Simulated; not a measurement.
Computed with DFT PBE, scalar-relativistic, plane waves, PAW. Cutoff 420 eV, Γ-centred meshes of about 0.25 Å⁻¹ or finer for metals and 0.3 Å⁻¹ for insulators (2π included), Gaussian smearing. Collinear spin where magnetic atoms keep a moment.

Structures of CdCoCl4, relaxed with PBE:

A. (ferromagnetic moments up to 2.5 μB)

```cif
data_structure
_symmetry_space_group_name_H-M 'Cmmm'
_symmetry_Int_Tables_number 65
_cell_length_a 7.6831
_cell_length_b 8.4559
_cell_length_c 7.1411
_cell_angle_alpha 90.000
_cell_angle_beta 90.000
_cell_angle_gamma 90.000
_cell_volume 463.94
loop_
_atom_site_label
_atom_site_type_symbol
_atom_site_symmetry_multiplicity
_atom_site_Wyckoff_symbol
_atom_site_fract_x
_atom_site_fract_y
_atom_site_fract_z
_atom_site_occupancy
Cd1 Cd 2 d 0.00000 0.00000 0.50000 1
Co1 Co 2 a 0.00000 0.00000 0.00000 1
Cl1 Cl 8 o 0.78654 0.00000 0.77084 1
```

B. (ferromagnetic moments up to 2.4 μB)

```cif
data_structure
_symmetry_space_group_name_H-M 'P-43m'
_symmetry_Int_Tables_number 215
_cell_length_a 5.5118
_cell_length_b 5.5118
_cell_length_c 5.5118
_cell_angle_alpha 90.000
_cell_angle_beta 90.000
_cell_angle_gamma 90.000
_cell_volume 167.45
loop_
_atom_site_label
_atom_site_type_symbol
_atom_site_symmetry_multiplicity
_atom_site_Wyckoff_symbol
_atom_site_fract_x
_atom_site_fract_y
_atom_site_fract_z
_atom_site_occupancy
Cd1 Cd 1 a 0.00000 0.00000 0.00000 1
Co1 Co 1 b 0.50000 0.50000 0.50000 1
Cl1 Cl 4 e 0.73718 0.73718 0.73718 1
```

C. (ferromagnetic moments up to 2.5 μB)

```cif
data_structure
_symmetry_space_group_name_H-M 'Cmmm'
_symmetry_Int_Tables_number 65
_cell_length_a 8.5290
_cell_length_b 8.5985
_cell_length_c 3.8052
_cell_angle_alpha 90.000
_cell_angle_beta 90.000
_cell_angle_gamma 90.000
_cell_volume 279.06
loop_
_atom_site_label
_atom_site_type_symbol
_atom_site_symmetry_multiplicity
_atom_site_Wyckoff_symbol
_atom_site_fract_x
_atom_site_fract_y
_atom_site_fract_z
_atom_site_occupancy
Cd1 Cd 2 a 0.00000 0.00000 0.00000 1
Co1 Co 2 c 0.50000 0.00000 0.50000 1
Cl1 Cl 4 h 0.21006 0.00000 0.50000 1
Cl2 Cl 4 i 0.50000 0.81868 0.00000 1
```

With PBE the energies per atom relative to A are: B +24 meV, C −90 meV.

Problem. Does r2SCAN, as single points on these cells at 500 eV, keep the order?

Solution. The order changes from C < A < B to C < B < A.

```tsv
cell	group	coarse PBE screen (meV/atom, to 10)	PBE, fine mesh (meV/atom)	r2SCAN at the PBE cell (meV/atom)	r2SCAN pressure (GPa)	gap PBE (eV)	gap r2SCAN (eV)
A	Cmmm	0	0	0	-0.5	0.43	1.59
B	P-43m	10	24	-28	-0.9	0.52	1.54
C	Cmmm	-100	-90	-186	-1.2	0.39	1.55
```

Energies count from A, gaps are read on the mesh, and pressure is positive in compression.

Weakly bound directions are ill-defined at this level, which has no dispersion term (Cmmm at 38.7 Å³/atom), and this can change margins and order among such cells. Kohn–Sham gaps at this level usually fall short of measured ones. No Hubbard U is applied to the 3d shell of Co. Small gaps are read on the mesh alone, and bands can cross between its points. With atoms moved at random, C came back. A and B had no clear such test and can be saddle points.

Wall time of the runs with 6 atoms in the input, where recorded: r2SCAN single point (3 runs), 6.4 to 6.7 min each; PBE cell relaxation (3 runs), 3.4 to 10 min each. They ran on one thread of Arm Neoverse V1. Launch command: `dft run input.yaml --threads 1 --pin off --max-ram 2560MiB --backend cpu --events-out ev --progress --plain --runs-dir out`. This isn't a like-for-like benchmark. The hosts were shared, so the times are rough. The program was a development build.
